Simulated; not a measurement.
## Structures of Na3Y: which is lowest?

Plane-wave DFT with scalar-relativistic PAW potentials, cutoff 420 eV, Γ-centred meshes chosen by cell and gap, Gaussian smearing with energies taken to zero width. Every cell was relaxed (cell and atoms) in a run of its own, within the symmetry of its start. Functional: PBE.

Relaxed structures (starts from databases or built by putting these elements on another compound's sites):
A. Fm-3m, 4 atoms in the computed cell, a = 8.209 Å; sites (symmetry × multiplicity) Na -43m × 8 + m-3m × 4, Y m-3m × 4; start: built
B. Pm-3m, 4 atoms in the computed cell, a = 5.162 Å; sites (symmetry × multiplicity) Na 4/mm.m × 3, Y m-3m × 1; start: built

Problem. Rank them by energy. Could pressure change the order?

Solution.
```csv
structure,group,E − E(lowest) (meV/atom),V (Å³/atom),gap on mesh (eV)
B,Pm-3m,0.0,34.39,0.00
A,Fm-3m,31,34.57,0.00
```

B is lowest, 31 meV/atom under A. The lowest is also the densest of these, so pressure wouldn't bring one of the others in at first order. Other structures may lie lower than all of these, and vibrations aren't counted.

Of two timed runs behind this (PBE cell relaxation; inputs of 4 atoms), the shorter took 13 s of wall time and the longer 16 s, on one thread of Intel Xeon Platinum 8581C (Emerald Rapids). The hosts were shared with other jobs. The program was a development build.
